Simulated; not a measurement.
# Al5InN6: the cost of one run

Program: an electronic-structure code. Level of theory: DFT PBE, scalar-relativistic, plane waves, PAW. These are calculated values, not measurements.

## Step 1: Starting point

Symmetry: P-4m2, No. 115, tetragonal system. The conventional cell has a = 3.185 Å, b = 3.185 Å, c = 13.546 Å, α = 90.00°, β = 90.00°, γ = 90.00°. Around Al (site symmetry 2mm) lie 4 N at 1.92 Å. Al (site symmetry -4m2) has 4 N at 1.92 Å as nearest neighbours. Al (site symmetry 2mm) is surrounded by 4 N at 1.91 to 1.92 Å. In (site symmetry -4m2) has 4 N at 2.14 Å as nearest neighbours. Around N (site symmetry 2mm) lie 4 Al at 1.92 Å. N (site symmetry 2mm) is surrounded by 2 Al at 1.91 Å and 2 In at 2.14 Å.

As a file:

```cif
data_structure
_symmetry_space_group_name_H-M 'P 1'
_symmetry_Int_Tables_number 1
_cell_length_a 3.1848
_cell_length_b 3.1848
_cell_length_c 13.5460
_cell_angle_alpha 90.000
_cell_angle_beta 90.000
_cell_angle_gamma 90.000
_cell_volume 137.39
loop_
_atom_site_label
_atom_site_type_symbol
_atom_site_fract_x
_atom_site_fract_y
_atom_site_fract_z
_atom_site_occupancy
Al1 Al 0.00000 0.00000 0.84165 1
Al2 Al 0.50000 0.50000 0.00000 1
Al3 Al 0.00000 0.00000 0.15835 1
Al4 Al 0.50000 0.50000 0.31691 1
Al5 Al 0.50000 0.50000 0.68309 1
In1 In 0.00000 0.00000 0.50000 1
N1 N 0.50000 0.00000 0.07917 1
N2 N 0.00000 0.50000 0.23755 1
N3 N 0.50000 0.00000 0.39420 1
N4 N 0.00000 0.50000 0.60580 1
N5 N 0.50000 0.00000 0.76245 1
N6 N 0.00000 0.50000 0.92083 1
```

It is the end of an earlier relaxation with the same method, from a generated guess; it is a trial structure. At a tolerance of 0.02 Å it has space group P-4m2 (No. 115); it has 11.45 Å³/atom, an uncorrected energy of -1.06 eV/atom over the elements.

## Step 2: Electronic structure at the relaxed geometry

The input, input.yaml:

```yaml
crystal:
  lattice:
    - [3.1847761792, 0.0, 0.0]
    - [0.0, 3.1847761792, 0.0]
    - [0.0, 0.0, 13.5459631383]
  atoms:
    - { symbol: Al, position: [0.0, 0.0, 0.8416530675] }
    - { symbol: Al, position: [0.5, 0.5, 0.0] }
    - { symbol: Al, position: [0.0, 0.0, 0.1583469325] }
    - { symbol: Al, position: [0.5, 0.5, 0.3169137657] }
    - { symbol: Al, position: [0.5, 0.5, 0.6830862343] }
    - { symbol: In, position: [0.0, 0.0, 0.5] }
    - { symbol: "N", position: [0.5, 0.0, 0.0791716595] }
    - { symbol: "N", position: [0.0, 0.5, 0.237552527] }
    - { symbol: "N", position: [0.5, 0.0, 0.3941999577] }
    - { symbol: "N", position: [0.0, 0.5, 0.6058000423] }
    - { symbol: "N", position: [0.5, 0.0, 0.762447473] }
    - { symbol: "N", position: [0.0, 0.5, 0.9208283405] }
basis:
  ecutwfc: 420
kpoints:
  mp_grid: { grid: [8, 8, 2] }
  band_path:
    path:
      - [[0.0, 0.0, 0.0], [0.0, 0.5, 0.0], [0.5, 0.5, 0.0], [0.0, 0.0, 0.0], [0.0, 0.0, 0.5], [0.0, 0.5, 0.5], [0.5, 0.5, 0.5], [0.0, 0.0, 0.5]]
      - [[0.0, 0.5, 0.0], [0.0, 0.5, 0.5]]
      - [[0.5, 0.5, 0.0], [0.5, 0.5, 0.5]]
    npoints: 10
hamiltonian:
  xc: pbe
scf:
  occupations: { method: gaussian, width: 0.02 }
  n_extra_bands: 30
output:
  forces: true
  stress: true
  eigenvalues: true
  populations: true
  dos: { projected: true, de: 0.02, nscf_kmesh: { grid: [12, 12, 3] } }
  bader: false
  write_density: true
  write_potential: true
  elf: true
  volumetric_format: npy
```

Launch:

```
> dft run input.yaml --threads 1 --pin off --max-ram 2560MiB --backend cpu --events-out ev --progress --plain --runs-dir out
```

What time and memory should one allow on 1 thread of Arm Neoverse V2, shared host?

About 2.2 min, with a peak of 0.65 GiB.
